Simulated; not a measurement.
**Property card of a TiB4 sheet**

It was reached by relaxing an invented guess, and it needn't be the stable form of this composition.

Theory: DFT PBE, scalar-relativistic, plane waves, PAW. Plane waves to 420 eV, a k mesh through Γ of 12×12×1 on the computed 5-atom cell and Gaussian smearing (0.10 eV); no spin polarisation.

Only a and b repeat, and vacuum parts the sheet from its images along c.

```xyz
5
Lattice="3.0254 0.0000 0.0000 -1.5127 2.6201 0.0000 0.0000 0.0000 30.2000" Properties=species:S:1:pos:R:3 pbc="T T F"
Ti    0.0000    0.0000    9.0000
B     0.0000    1.7467    7.4587
B     1.5127    0.8734    7.4587
B     0.0000    1.7467   10.5413
B     1.5127    0.8734   10.5413
```

The zero of energy is the elements' standard structures at the same level; no fitted shifts are applied.

```yaml
Layer_group: p6/mmm (No. 80)
In-plane_cell: a = 3.025 Å, b = 3.025 Å, γ = 120.0°
Area_per_atom: 1.59 Å²
Thickness_between_the_outermost_nuclei: 3.08 Å
Energy_over_the_elements: −0.04 eV/atom
Band_gap_over_mesh_and_path: none (metal or semimetal)
Density_of_states_at_the_Fermi_level: 3.7 states/eV per cell
Löwdin_character_within_0.5_eV_of_the_Fermi_level: B 2p 70 %, Ti 3d 24 %
Bader_charges_e: Ti1 1.55, B2 -0.39, B3 -0.39, B4 -0.39, B5 -0.39
```

Levels along Γ–M–K–Γ, in eV from the Fermi level, sorted by energy at each point. Points in fractions of the primitive reciprocal vectors: Γ (0.000 0.000 0.000), M (0.500 0.000 0.000), K (0.333 0.333 0.000).
| point | k (1/Å, with 2π) | band 9 | band 10 | band 11 | band 12 | band 13 | band 14 | band 15 |
| --- | --- | --- | --- | --- | --- | --- | --- | --- |
| Γ | 0.000 | -1.14 | -1.14 | 1.10 | 1.10 | 1.19 | 1.23 | 1.23 |
| - | 0.171 | -1.40 | -1.12 | 0.21 | 0.26 | 1.21 | 2.04 | 2.06 |
| - | 0.343 | -1.68 | -1.11 | -0.59 | -0.57 | 1.23 | 2.82 | 2.83 |
| - | 0.514 | -2.52 | -1.32 | -1.14 | -0.77 | 0.95 | 2.40 | 2.99 |
| - | 0.685 | -3.08 | -1.92 | -1.23 | -0.64 | 0.37 | 2.49 | 2.95 |
| - | 0.857 | -2.46 | -2.36 | -1.35 | -0.42 | -0.12 | 2.73 | 3.08 |
| - | 1.028 | -2.63 | -2.04 | -1.46 | -0.30 | -0.20 | 2.93 | 3.24 |
| M | 1.199 | -2.71 | -1.92 | -1.50 | -0.29 | -0.11 | 3.01 | 3.31 |
| - | 1.298 | -2.79 | -2.16 | -1.33 | -0.29 | -0.08 | 3.02 | 3.34 |
| - | 1.397 | -2.99 | -2.62 | -1.09 | -0.31 | 0.01 | 3.04 | 3.43 |
| - | 1.496 | -3.27 | -3.17 | -0.86 | -0.33 | 0.15 | 2.95 | 3.04 |
| - | 1.595 | -3.77 | -3.56 | -0.63 | -0.35 | 0.34 | 2.46 | 3.01 |
| - | 1.694 | -4.37 | -3.82 | -0.44 | -0.36 | 0.59 | 2.00 | 2.97 |
| - | 1.792 | -4.87 | -3.98 | -0.35 | -0.32 | 0.88 | 1.58 | 2.92 |
| K | 1.891 | -5.08 | -4.03 | -0.30 | -0.30 | 1.21 | 1.21 | 2.90 |
| - | 2.089 | -4.55 | -3.87 | -0.70 | -0.11 | 0.61 | 1.94 | 2.88 |
| - | 2.287 | -3.63 | -3.49 | -1.49 | 0.17 | 0.27 | 2.46 | 2.63 |
| - | 2.485 | -2.96 | -2.88 | -2.17 | -0.16 | 0.85 | 1.85 | 3.04 |
| - | 2.683 | -2.62 | -2.33 | -1.63 | -0.37 | 1.43 | 1.62 | 3.04 |
| - | 2.880 | -1.72 | -1.31 | -1.21 | -0.34 | 1.28 | 2.53 | 2.71 |
| - | 3.078 | -1.43 | -1.13 | -0.01 | 0.20 | 1.22 | 2.09 | 2.27 |
| Γ | 3.276 | -1.14 | -1.14 | 1.10 | 1.10 | 1.19 | 1.23 | 1.23 |

The last run used a 12×12×1 mesh for its 5-atom cell and Gaussian smearing of 0.10 eV. The cell is a metal run without spin; a magnetic state may lie lower.

Time and hardware: one of the runs behind this, the PBE single point (5 atoms in its input), took 55 s on one thread of Arm Neoverse V1, with a peak memory of 0.48 GiB. Launch command: `dft run input.yaml --threads 1 --pin off --max-ram 2048MiB --backend cpu --events-out ev --progress --plain --runs-dir out`. The host was shared, and the program was a development build.
